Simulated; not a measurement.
Computed with DFT PBE, scalar-relativistic, plane waves, PAW. Settings: cutoff 420 eV, Γ-centred meshes spaced at most about 0.3 Å⁻¹, and about 0.25 Å⁻¹ or finer for metals (2π included), Gaussian smearing. No spin polarisation in the final relaxations.

Temperature and zero-point effects are left out.

Two forms of ReBPt were relaxed alike.

1. Space group P-6m2 (No. 187), hexagonal, a = 3.753 Å, c = 3.235 Å. Re has 3 B at 2.17 Å, 6 Pt at 2.70 Å and 2 Re at 3.24 Å; B is surrounded by 3 Re at 2.17 Å and 6 Pt at 2.70 Å; Pt is surrounded by 6 B at 2.70 Å and 6 Re at 2.70 Å.

2. Space group Amm2 (No. 38), orthorhombic, a = 3.158 Å, b = 2.966 Å, c = 8.091 Å. Re has 2 B at 2.19 Å, 1 B at 2.43 Å, 6 Pt at 2.78–2.80 Å, 2 Re at 2.97 Å and 2 Re at 3.16 Å; around B lie 2 Re at 2.19 Å, 4 Pt at 2.27 Å and 1 Re at 2.43 Å; Pt is surrounded by 4 B at 2.27 Å, 6 Re at 2.78–2.80 Å and 2 Pt at 2.97 Å.

Problem. Which form is favoured at zero pressure, and by what margin per atom?

Solution. Cell 2 is lower, by 203 meV/atom. Cell 1 has space group P-6m2 (No. 187), 13.2 Å³/atom and no gap on its mesh; cell 2 has space group Amm2 (No. 38), 12.6 Å³/atom and no gap. Counting B atoms around Pt and Re (those within 1.25 times the shortest such distance or 1.15 times the sum of covalent radii; a plus sign parts nearer from farther groups; the shortest distance is added where it is long for a bond), cell 1 has Re 3, Pt 6 from 2.7 Å and cell 2 has Re 2+1, Pt 4. The denser one is the lower, and pressure would at first widen the difference. Even the lower one lies +0.19 eV/atom against the reference forms of the elements (uncorrected), so neither is stable at this level. Both come from invented guesses. A third cell relaxed alike, in P4/nmm, lies 185 meV/atom below the lower of the two.

These runs have no spin–orbit coupling, which can matter for Pt and Re. Cells relaxed within their symmetry can be saddle points. The Amm2 cell of ReBPt came from shaking the P-6m2 one.

Cost: 3 of the runs behind this (PBE cell relaxation; inputs of 3 to 6 atoms) took 58 s to 5.6 min of wall time each, on one thread of Arm Neoverse V1. Launch command: `dft run input.yaml --threads 1 --pin off --max-ram 2560MiB --backend cpu --events-out ev --progress --plain --runs-dir out`. The hosts were shared, and the program was a development build.
